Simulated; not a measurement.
Theory: DFT PBE, scalar-relativistic, plane waves, PAW. Settings: cutoff 420 eV, Γ-centred meshes spaced at most about 0.3 Å⁻¹, and about 0.25 Å⁻¹ or finer for metals (2π included), Gaussian smearing. Spin is collinear in cells that carry moments; the others ran without spin or lost their moments.

Each guess is relaxed in cell and atoms at zero pressure, on a coarse mesh first where it starts far from rest and then on a converged one. The steps can't lower the symmetry of the start, but it can rise. Energies are static (0 K, no zero-point motion).

Two unrelaxed guesses for TiW5C6:

Guess 1.

Space group P-6m2 (No. 187). a = 3.276 Å, b = 3.276 Å, c = 19.134 Å, α = 90.00°, β = 90.00°, γ = 120.00°
```csv
atom,site,symmetry,x,y,z
Ti,1a,-6m2,0.0000,0.0000,0.0000
W,2g,3m.,0.0000,0.0000,0.8333
W,2g,3m.,0.0000,0.0000,0.3333
W,1b,-6m2,0.0000,0.0000,0.5000
C,2i,3m.,0.6667,0.3333,0.9167
C,2i,3m.,0.6667,0.3333,0.2500
C,2i,3m.,0.6667,0.3333,0.4167
```

Guess 2.

Space group P-3m1 (No. 164). a = 3.473 Å, b = 3.473 Å, c = 17.016 Å, α = 90.00°, β = 90.00°, γ = 120.00°
| atom | site | symmetry | x | y | z |
| --- | --- | --- | --- | --- | --- |
| Ti | 1a | -3m. | 0.0000 | 0.0000 | 0.0000 |
| W | 2d | 3m. | 0.3333 | 0.6667 | 0.8333 |
| W | 2d | 3m. | 0.6667 | 0.3333 | 0.6667 |
| W | 1b | -3m. | 0.0000 | 0.0000 | 0.5000 |
| C | 2d | 3m. | 0.6667 | 0.3333 | 0.9167 |
| C | 2c | 3m. | 0.0000 | 0.0000 | 0.7500 |
| C | 2d | 3m. | 0.3333 | 0.6667 | 0.5833 |

Question: Do they relax into the same structure? If not, which is lower?

Answer: No. Guess 1 ends lower, by 209 meV/atom. Guess 1: P-6m2 at 14.8 Å³/atom → P-6m2 at 10.6 Å³/atom; Guess 2: P-3m1 at 14.8 Å³/atom → P-3m1 at 10.4 Å³/atom. Counting C atoms around Ti and W (those within 1.25 times the shortest such distance or 1.15 times the sum of covalent radii), the end of guess 1 and the end of guess 2 both have Ti 6, W 6. End of guess 1. Conventional cell: a = 2.933 Å, c = 16.998 Å. Ti is surrounded by 6 C at 2.23 Å, 2 W at 2.80 Å and 6 Ti at 2.93 Å; W on a site of symmetry 3m is surrounded by 6 C at 2.16–2.23 Å, 1 Ti at 2.80 Å and 7 W at 2.85–2.93 Å; C on its first site has 3 W at 2.16 Å and 3 Ti at 2.23 Å; 4 more sites not described. End of guess 2. Conventional cell: a = 3.087 Å, c = 15.172 Å. Ti is surrounded by 6 C at 2.18 Å, 6 W at 3.07 Å and 6 Ti at 3.09 Å; W on a site of symmetry 3m has 6 C at 2.18–2.19 Å; C on its first site is surrounded by 6 W at 2.19–2.21 Å; 4 more sites not described.

Ends held by symmetry can be saddle points. Spin–orbit coupling, which can matter for W, is left out. Another magnetic order may lie lower.
